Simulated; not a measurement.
Level of theory: DFT PBE, scalar-relativistic, plane waves, PAW. All cells share a 420 eV cutoff and Γ-centred k meshes spaced at most about 0.3 Å⁻¹ (2π included). No spin polarisation.

These are static total energies at zero pressure.

Task: Order these relaxed structures of MgZn₂O₃ by energy, lowest first, with the energy over the lowest of them.
A.

```
CELL_PARAMETERS angstrom
3.04791 0.00000 0.00000
-1.52395 2.63957 0.00000
0.00000 0.00000 7.43803
ATOMIC_POSITIONS crystal
Mg 0.00000 0.00000 0.00000
Zn 0.33333 0.66667 0.66864
Zn 0.66667 0.33333 0.33136
O 0.33333 0.66667 0.16054
O 0.66667 0.33333 0.83945
O 0.00000 0.00000 0.50000
```

B.

```
CELL_PARAMETERS angstrom
4.92358 -2.84268 0.00000
4.92358 2.84268 0.00000
0.00000 0.00000 5.26207
ATOMIC_POSITIONS crystal
Mg 0.66855 0.33145 0.49888
Mg 0.33145 0.66855 0.99888
Zn 0.66540 0.00131 0.00153
Zn 0.00131 0.66540 0.50153
Zn 0.33460 0.99869 0.50153
Zn 0.99869 0.33460 0.00153
O 0.66782 0.00078 0.61904
O 0.00078 0.66782 0.11904
O 0.33218 0.99922 0.11904
O 0.99922 0.33218 0.61904
O 0.66280 0.33720 0.11997
O 0.33720 0.66280 0.61997
```

Result: B (0 meV/atom), A (84 meV/atom). Forms: B Cmc2_1; A P-3m1. Counting O atoms around Mg and Zn (those within 1.25 times the shortest such distance or 1.15 times the sum of covalent radii): B has Mg 4, Zn 4; A has Mg 6, Zn 6. Origin: A, reached from a Materials Project cell; B, invented.

Cells relaxed within their symmetry can be saddle points. Some candidate types were left out of the draw beforehand, so a known form may be missing.
